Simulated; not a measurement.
input.yaml

```yaml
crystal:
  lattice:
    - [2.3886788655, 0.0, 0.0]
    - [0.0, 2.3886788655, 0.0]
    - [0.0, 0.0, 3.6314070637]
  atoms:
    - { symbol: Fe, position: [1.0, 1.0, 0.0], spin: 1.537 }
    - { symbol: Fe, position: [0.5, 0.5, 0.5], spin: -1.537 }
hamiltonian:
  xc: pbe
  pseudopotentials:
    kind: paw
    paw:
      Fe: "pseudopotentials/Fe.paw"
basis:
  ecutwfc: 420
  fft_grid_basis: typed
kpoints:
  mp_grid: { grid: [15, 15, 10], shift: [0, 0, 0] }
magnetization:
  spin_polarized: true
scf:
  occupations: { method: fermi_dirac, width: 0.05 }
  lower_state_search: "off"
output:
  stress: true
```

Output

```
Engine: dft, x86_64-unknown-linux-gnu
Pseudopotentials: kind: paw
Pseudopotential: Fe, paw, valence charge 16, recommended cutoff 420 eV (normal) 
Functional definition: PBE
  parameter kappa = 0.804
  parameter beta = 0.06672455060314922
  exchange = pbe_x(kappa = kappa, mu = beta*pi^2/3)
  correlation = pbe_c(beta = beta)
Crystal: 2 atoms, lattice volume = 20.720 Å³
Basis set: ecut = 420 eV, 401 PW (Γ)
Bands: 22, of which v1, the nominal top of the filled ones, is band 16 counted from 1 (15 counted from 0)
Symmetry: 16 space group operations
Space group: P4/mmm (ITA 123), of the structure as read, at distance tolerance 2.7e-5 Å
Magnetic group: BNS 123.350 (UNI 1010), of the structure as read, at distance tolerance 2.7e-5 Å
k-points: 216 of 2250
Non-local potential: Fe, projectors of the file, l = 0: 3, l = 1: 2, l = 2: 3, l = 3: 1
PAW form: soft (Blöchl's): semilocal exchange-correlation on the pseudo side does not see the compensation charge
PAW one-centre angular grid: Fe, 590 points (default); XC on 64 Gauss nodes
Initial density: superposition of atomic densities (chi_scale 0.1, normalization cell)
Starting moments: Σ|m| = 3.074 μB on 2 of 2 sites
Starting magnetic order: antiferromagnet; a translation exchanges its spin sublattices: spin-degenerate at every k-point
Initial wavefunctions: pseudopotential atomic-orbital guess
Functional: x = pbe(κ = 0.804, μ = 0.2195149727645171), c = pbe(β = 0.06672455060314922)
the translation (0.5, 0.5, 0.5) carries every atom to within crystal.symmetry.tolerance of an atom of its element with the starting moment reversed, but both spin channels are solved: the dense FFT box has an odd point count along it
SCF iter   1: F=—  HF=-8961.072217 eV  |F-HF|=—  |Δ(HF+E_count)|=         —  Δρ=6.17e-2 (↑6.17e-2 ↓6.17e-2)  dr2=1.63e0  dr2_m=1.07e-1  M=-0.000 μB ∫|m|=2.620 μB  β_m=0.30  ethr=3.10e-3  ⟨swp⟩=4.8  Hψ=36251  notcnv=0
SCF iter   2: F=—  HF=-8960.821558 eV  |F-HF|=—  |Δ(HF+E_count)|=   2.51e-1  Δρ=2.74e-2 (↑2.74e-2 ↓2.74e-2)  dr2=2.92e-1  dr2_m=4.12e-2  M=-0.000 μB ∫|m|=2.685 μB  β_m=0.30  ethr=3.10e-3  ⟨swp⟩=2.5  Hψ=16314  notcnv=0  defer=48
SCF iter   3: F=—  HF=-8960.749680 eV  |F-HF|=—  |Δ(HF+E_count)|=   7.19e-2  Δρ=1.18e-2 (↑1.18e-2 ↓1.18e-2)  dr2=1.47e-2  dr2_m=2.12e-2  M=0.000 μB ∫|m|=2.728 μB  β_m=1.00  ethr=9.12e-4  ⟨swp⟩=2.2  Hψ=14334  notcnv=0  defer=48
SCF iter   4: F=—  HF=-8960.755321 eV  |F-HF|=—  |Δ(HF+E_count)|=   5.64e-3  Δρ=4.98e-3 (↑4.98e-3 ↓3.99e-3)  dr2=3.42e-3  dr2_m=2.45e-3  M=-0.004 μB ∫|m|=2.781 μB  β_m=1.00  ethr=4.60e-5  ⟨swp⟩=2.9  Hψ=21366  notcnv=0  defer=48
SCF iter   5: F=—  HF=-8960.766098 eV  |F-HF|=—  |Δ(HF+E_count)|=   1.08e-2  Δρ=7.09e-3 (↑4.95e-3 ↓7.09e-3)  dr2=2.82e-2  dr2_m=9.24e-4  M=0.021 μB ∫|m|=2.805 μB  β_m=1.00  ethr=1.07e-5  ⟨swp⟩=2.3  Hψ=15129  notcnv=0  defer=46
SCF iter   6: F=—  HF=-8960.773248 eV  |F-HF|=—  |Δ(HF+E_count)|=   7.15e-3  Δρ=3.07e-3 (↑1.80e-3 ↓3.07e-3)  dr2=1.52e-3  dr2_m=4.97e-4  M=0.008 μB ∫|m|=2.821 μB  β_m=1.00  ethr=1.07e-5  ⟨swp⟩=2.2  Hψ=12627  notcnv=0  defer=39
SCF iter   7: F=—  HF=-8960.778606 eV  |F-HF|=—  |Δ(HF+E_count)|=   5.36e-3  Δρ=1.35e-3 (↑1.35e-3 ↓1.14e-3)  dr2=3.87e-4  dr2_m=1.63e-4  M=0.003 μB ∫|m|=2.834 μB  β_m=0.30  ethr=4.74e-6  ⟨swp⟩=2.5  Hψ=15563  notcnv=0  defer=31
Mixer restart at iter 7: flushing history
spin-set hold released at iteration 7 (site moments contracting): the magnetisation degrees of freedom join the quasi-Newton model from the next iteration; the mixer history was flushed
SCF iter   8: F=—  HF=-8960.782133 eV  |F-HF|=—  |Δ(HF+E_count)|=   3.53e-3  Δρ=3.10e-3 (↑1.23e-3 ↓3.10e-3)  dr2=3.69e-3  dr2_m=2.69e-4  M=0.013 μB ∫|m|=2.842 μB  β_m=0.57  ethr=1.21e-6  ⟨swp⟩=2.2  Hψ=13458  notcnv=0  defer=26
SCF iter   9: F=—  HF=-8960.801232 eV  |F-HF|=—  |Δ(HF+E_count)|=   1.91e-2  Δρ=2.15e-2 (↑2.15e-2 ↓2.04e-2)  dr2=3.82e-1  dr2_m=4.54e-3  M=-0.080 μB ∫|m|=2.844 μB  β_m=0.11  ethr=1.21e-6  ⟨swp⟩=2.4  Hψ=19457  notcnv=0  defer=24  recentre
SCF iter  10: F=—  HF=-8960.784320 eV  |F-HF|=—  |Δ(HF+E_count)|=   1.69e-2  Δρ=1.49e-3 (↑1.31e-3 ↓1.49e-3)  dr2=4.84e-5  dr2_m=3.46e-4  M=0.005 μB ∫|m|=2.852 μB  β_m=0.49  ethr=1.21e-6  ⟨swp⟩=2.2  Hψ=20856  notcnv=0  defer=21
SCF iter  11: F=—  HF=-8960.786377 eV  |F-HF|=—  |Δ(HF+E_count)|=   2.06e-3  Δρ=1.41e-3 (↑9.79e-4 ↓1.41e-3)  dr2=2.08e-4  dr2_m=2.11e-4  M=0.004 μB ∫|m|=2.880 μB  β_m=0.74  ethr=1.51e-7  ⟨swp⟩=2.1  Hψ=18228  notcnv=0  defer=21
SCF iter  12: F=—  HF=-8960.786891 eV  |F-HF|=—  |Δ(HF+E_count)|=   5.14e-4  Δρ=1.74e-3 (↑1.68e-3 ↓1.74e-3)  dr2=1.37e-3  dr2_m=4.04e-5  M=0.003 μB ∫|m|=2.917 μB  β_m=0.54  ethr=1.51e-7  ⟨swp⟩=2.9  Hψ=19924  notcnv=0  defer=21  recentre
SCF iter  13: F=—  HF=-8960.786549 eV  |F-HF|=—  |Δ(HF+E_count)|=   3.42e-4  Δρ=2.66e-4 (↑2.66e-4 ↓1.74e-4)  dr2=4.97e-6  dr2_m=8.28e-6  M=0.002 μB ∫|m|=2.916 μB  β_m=0.76  ethr=1.51e-7  ⟨swp⟩=2.3  Hψ=18168  notcnv=0  defer=21
SCF iter  14: F=—  HF=-8960.786558 eV  |F-HF|=—  |Δ(HF+E_count)|=   8.67e-6  Δρ=9.52e-5 (↑9.52e-5 ↓8.10e-5)  dr2=1.02e-6  dr2_m=1.03e-6  M=0.002 μB ∫|m|=2.918 μB  β_m=0.85  ethr=1.55e-8  ⟨swp⟩=2.7  Hψ=15895  notcnv=0  defer=21
SCF iter  15: F=—  HF=-8960.786558 eV  |F-HF|=—  |Δ(HF+E_count)|=   8.82e-7  Δρ=4.66e-5 (↑4.66e-5 ↓4.61e-5)  dr2=1.12e-6  dr2_m=1.45e-7  M=0.001 μB ∫|m|=2.919 μB  β_m=0.86  ethr=3.18e-9  ⟨swp⟩=2.1  Hψ=14718  notcnv=0  defer=21
SCF iter  16: F=—  HF=-8960.786558 eV  |F-HF|=—  |Δ(HF+E_count)|=   9.87e-9  Δρ=4.14e-5 (↑4.14e-5 ↓3.80e-5)  dr2=8.90e-7  dr2_m=1.08e-7  M=0.001 μB ∫|m|=2.919 μB  β_m=0.93  ethr=3.18e-9  ⟨swp⟩=1.0  Hψ=9483  notcnv=0  defer=21
SCF iter  17: F=—  HF=-8960.786558 eV  |F-HF|=—  |Δ(HF+E_count)|=   2.10e-8  Δρ=2.44e-5 (↑1.98e-5 ↓2.44e-5)  dr2=2.76e-7  dr2_m=3.84e-8  M=0.001 μB ∫|m|=2.919 μB  β_m=0.96  ethr=2.78e-9  ⟨swp⟩=1.0  Hψ=9497  notcnv=0  defer=21
SCF iter  18: F=—  HF=-8960.786558 eV  |F-HF|=—  |Δ(HF+E_count)|=   2.96e-8  Δρ=2.39e-5 (↑2.20e-5 ↓2.39e-5)  dr2=3.74e-7  dr2_m=1.56e-8  M=0.000 μB ∫|m|=2.919 μB  β_m=0.86  ethr=8.62e-10  ⟨swp⟩=1.0  Hψ=9504  notcnv=0  defer=21
SCF iter  19: F=—  HF=-8960.786558 eV  |F-HF|=—  |Δ(HF+E_count)|=   4.74e-9  Δρ=1.45e-5 (↑1.45e-5 ↓1.41e-5)  dr2=1.70e-7  dr2_m=2.78e-9  M=0.000 μB ∫|m|=2.919 μB  β_m=0.74  ethr=8.62e-10  ⟨swp⟩=1.1  Hψ=9549  notcnv=0  defer=21
SCF iter  20: F=-8960.786558 eV  HF=-8960.786558 eV  |F-HF|=4.17e-9  |Δ(HF+E_count)|=   5.45e-9  Δρ=3.06e-6 (↑3.06e-6 ↓2.37e-6)  dr2=4.88e-9  dr2_m=5.13e-10  M=0.000 μB ∫|m|=2.919 μB  ethr=3.13e-10  ⟨swp⟩=3.0  Hψ=25033  notcnv=0
SCF 1 converged in 20 iterations: F = -8960.786558 eV  dr2 = 4.88e-9
SCF converged after 20 iterations
Magnetization: 0.0000 μB (16.0000 up, 16.0000 down)
Absolute magnetization: 2.9189 μB (∫|ρ↑−ρ↓|, with the PAW one-centre terms)
Spin contamination: 1.0278 ħ² per cell (⟨S²⟩ above its minimum at these occupations)
Per-site moments (μB) at R_I (Å): [(1.403072720838999, 0.9853300320187501), (-1.4030432324016222, 0.9853300320187501)]
Free energy (F): -8960.786558 eV
Harris-Foulkes:  -8960.786558 eV  (|F-HF|=4.17e-9)
Internal energy: -8960.766216 eV  (E = F + TS)
E sigma→0 (E₀):  -8960.776387 eV
Entropy (-TS):   -0.020343 eV (-10.171 meV/atom)
Fermi energy:    20.883669 eV
--- Per-component energies (eV) ---
  E_band       = -363.418747
  E_kinetic    = 708.203173
  E_local      = -3894.052127  (includes V_loc(G=0)·N_el)
  E_nonlocal   = 429.745150
  E_hartree    = 1645.987784
  E_xc         = -238.526683
  E_vxc        = -307.355020  (∫ρ·V_xc dr)
  E_paw        = -2728.682104  (= ΣΔE_a)
  E_vpaw       = -591.936179  (= ΣTr[D̂ρ^β])
  E_aug_tail   = 0.002030  (compensation charges beyond the density's cutoff)
  E_ewald      = -4883.443438
  E_smearing   = -0.020343  (= −TS)
  E_closure    = 0.000000  (closes the sum)
  Σ components = -8960.786558   (vs F -8960.786558, Δ=0.00e0)
--- Stress (GPa, compression-positive) ---
       10.209408      -0.000000       0.000000
       -0.000000      10.209408      -0.000000
        0.000000      -0.000000       6.684577
  P = ⅓ Tr σ = 9.0345 GPa (90.345 kbar)
```

Command:

```sh
dft run input.yaml --threads 1 --pin off --max-ram 3584MiB --backend cpu --events-out ev --progress --plain --runs-dir out
```

On 1 thread of Intel(R) Xeon(R) Platinum 8259CL CPU @ 2.50GHz (Skylake/Cascade Lake) (shared host) this took about 29 s of wall time and 26 s of CPU time.
